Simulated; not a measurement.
Polymorphs of Hf3BeCl3

Computed with DFT PBE, scalar-relativistic, plane waves, PAW. Settings: cutoff 420 eV, Γ-centred meshes spaced at most about 0.3 Å⁻¹, and about 0.25 Å⁻¹ or finer for metals (2π included), Gaussian smearing. No spin polarisation.

The zero of energy is the elements' standard structures at the same level (Cl₂ as a molecule); no fitted shifts are applied.

Temperature and zero-point effects are left out. Larger cells and other orderings weren't all tried, so the list isn't exhaustive. These runs have no spin–orbit coupling, which can matter for Hf. In Pm-3m, Cmmm, P6/mmm an odd number of electrons in the primitive cell allows no gap without spin; a larger cell or a magnetic state could open one. A magnetic state wasn't ruled out in cells without spin, among them Pm-3m, Cmmm, P6/mmm.

Invented guesses were relaxed alike, and ends that match in structure were merged. ΔE counts from the first row. Coordination counts Cl atoms around Be and Hf (those within 1.25 times the shortest such distance or 1.15 times the sum of covalent radii, 1.27 where that leaves under three; the shortest distance is added where it exceeds 1.18 times the sum of covalent radii). The ends were matched against large subsets of the Crystallography Open Database and the Materials Project, so a missing match doesn't prove that a structure is unreported.

```
#           reached from  type and space group  atoms  Å³/atom            coordination  ΔE (meV/atom)  gap on mesh (eV)  in databases
1  La3GaBr3 type (Pm-3m)       Pm-3m (No. 221)      7     19.0  Hf 4, Be 12 from 3.6 Å              0              0.00      no match
2            random cell         Cmmm (No. 65)      7     36.6   Hf 2, Be 4 from 3.7 Å           1170              0.00      no match
3            random cell      P6/mmm (No. 191)      7     30.3              Hf 2, Be 2           1442              0.00      no match
```

The lowest: Space group Pm-3m (No. 221), cubic, a = 5.104 Å. Hf is surrounded by 2 Be at 2.55 Å and 4 Cl at 2.55 Å; Be is surrounded by 6 Hf at 2.55 Å; around Cl lie 4 Hf at 2.55 Å. Its energy over the elements is −0.61 eV/atom. Whether it is stable depends on the other phases of the system, which aren't compared here. An observed structure of this formula, if there is one, may be missing.

```
Hf Be Cl
1.0
     5.10426    0.00000    0.00000
     0.00000    5.10426    0.00000
     0.00000    0.00000    5.10426
Hf Be Cl
3 1 3
Cartesian
  2.5521 2.5521 0.0000
  0.0000 2.5521 2.5521
  2.5521 0.0000 2.5521
  2.5521 2.5521 2.5521
  2.5521 0.0000 0.0000
  0.0000 2.5521 0.0000
  0.0000 0.0000 2.5521
```

The second: Space group Cmmm (No. 65), orthorhombic, a = 9.984 Å, b = 10.676 Å, c = 4.809 Å. Hf on a site of symmetry m2m has 2 Cl at 2.50 Å, 1 Be at 2.57 Å and 1 Hf at 2.77 Å; Hf on a site of symmetry mmm has 2 Cl at 2.40 Å and 2 Hf at 2.77 Å; Be has 2 Hf at 2.57 Å; around Cl on a site of symmetry 2/m lie 2 Hf at 2.50 Å; 1 more site not described. Counting Cl atoms around Be and Hf, the first has Hf 4, Be 12 from 3.6 Å and the second has Hf 2, Be 4 from 3.7 Å. Cells relaxed within their symmetry can be saddle points.

Space group Cmmm (No. 65). a = 9.984 Å, b = 10.676 Å, c = 4.809 Å, α = 90.00°, β = 90.00°, γ = 90.00°
```json
{"atom": "Hf", "site": "4j", "symmetry": "m2m", "x": "0.5000", "y": "0.2594", "z": "0.5000"}
{"atom": "Hf", "site": "2c", "symmetry": "mmm", "x": "0.5000", "y": "0.0000", "z": "0.5000"}
{"atom": "Be", "site": "2d", "symmetry": "mmm", "x": "0.0000", "y": "0.0000", "z": "0.5000"}
{"atom": "Cl", "site": "4f", "symmetry": "..2/m", "x": "0.2500", "y": "0.7500", "z": "0.5000"}
{"atom": "Cl", "site": "2b", "symmetry": "mmm", "x": "0.5000", "y": "0.0000", "z": "0.0000"}
```

Some structure types and database cells were kept out of the candidates from the start, so a known form may be missing.
